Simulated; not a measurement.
# Structure search for Si₇P

Theory: DFT PBE, scalar-relativistic, plane waves, PAW. All cells share a 420 eV cutoff and Γ-centred k meshes spaced at most about 0.3 Å⁻¹ (about 0.25 or finer for metals, 2π included). No spin polarisation.

The zero of energy is the elements' standard structures at the same level; no fitted shifts are applied. The references include black phosphorus.

All energies are static (0 K, no zero-point motion). Larger cells and other orderings weren't all tried, so the list isn't exhaustive. The k mesh leaves some 4 meV/atom of noise in the energy of each metallic cell. No dispersion correction is applied, so the spacing and binding between layers, chains or molecules are poorly described (P-3m1), and this can change margins and order among such cells. Kohn–Sham gaps at this level usually fall short of measured ones. The reference form of P is held partly by dispersion forces, which this level lacks.

Invented guesses were relaxed alike, and ends that match in structure were merged. ΔE counts from the first row. Coordination counts Si atoms around P (those within 1.25 times the shortest such distance or 1.15 times the sum of covalent radii).

| # | reached from | type and space group | atoms | Å³/atom | coordination | ΔE (meV/atom) | gap on mesh (eV) |
| --- | --- | --- | --- | --- | --- | --- | --- |
| 1 | a cell proposed by chemical analogy | P-3m1 (No. 164) | 16 | 21.3 | P 3 | 0 | 0.63 |
| 2 | a cell proposed by chemical analogy | R-3m (No. 166) | 16 | 20.3 | P 3 | 34 | 0.00 |
| 3 | a cell proposed by chemical analogy | P-43m (No. 215) | 8 | 20.0 | P 4 | 41 | 0.00 |
| 4 | a cell proposed by chemical analogy | P-6m2 (No. 187) | 16 | 20.4 | P 3 | 52 | 0.00 |

The lowest: Space group P-3m1 (No. 164), trigonal, a = 3.793 Å, c = 27.410 Å. Si on its first site is surrounded by 4 Si at 2.34–2.35 Å; around Si on its second site lie 1 Si at 2.35 Å and 3 P at 2.38 Å; Si on its third site is surrounded by 4 Si at 2.34–2.37 Å; around Si on its fourth site lie 4 Si at 2.34–2.37 Å; P is surrounded by 3 Si at 2.38 Å; 3 more sites not described. Its energy over the elements is −0.002 eV/atom. The formation energy is too near zero to say whether this cell lies below the elements. An observed structure of this formula, if there is one, may be missing.

```cif
data_structure
_symmetry_space_group_name_H-M 'P-3m1'
_symmetry_Int_Tables_number 164
_cell_length_a 3.7929
_cell_length_b 3.7929
_cell_length_c 27.4105
_cell_angle_alpha 90.000
_cell_angle_beta 90.000
_cell_angle_gamma 120.000
_cell_volume 341.49
loop_
_atom_site_label
_atom_site_type_symbol
_atom_site_symmetry_multiplicity
_atom_site_Wyckoff_symbol
_atom_site_fract_x
_atom_site_fract_y
_atom_site_fract_z
_atom_site_occupancy
Si1 Si 2 c 0.00000 0.00000 0.30536 1
Si2 Si 2 c 0.00000 0.00000 0.39121 1
Si3 Si 2 d 0.66667 0.33333 0.27559 1
Si4 Si 2 d 0.33333 0.66667 0.15937 1
Si5 Si 2 d 0.66667 0.33333 0.18925 1
Si6 Si 2 c 0.00000 0.00000 0.04315 1
Si7 Si 2 d 0.33333 0.66667 0.07306 1
P1 P 2 d 0.33333 0.66667 0.42512 1
```

The second: Space group R-3m (No. 166), trigonal, a = 7.603 Å, c = 19.422 Å. Si on a site of symmetry 3m has 4 Si at 2.34–2.39 Å; Si on a site of symmetry m has 4 Si at 2.34–2.39 Å; Si on a second site of symmetry m is surrounded by 1 P at 2.29 Å and 3 Si at 2.34–2.37 Å; P is surrounded by 3 Si at 2.29 Å and 1 P at 2.74 Å. Counting Si atoms around P, the first and the second both have P 3. The first holds Si–Si nets (shortest 2.34 Å); the second holds Si–Si bonds in all directions (shortest 2.34 Å). Cells relaxed within their symmetry can be saddle points. Some types were kept out of the candidates beforehand, so the set may lack a known form.
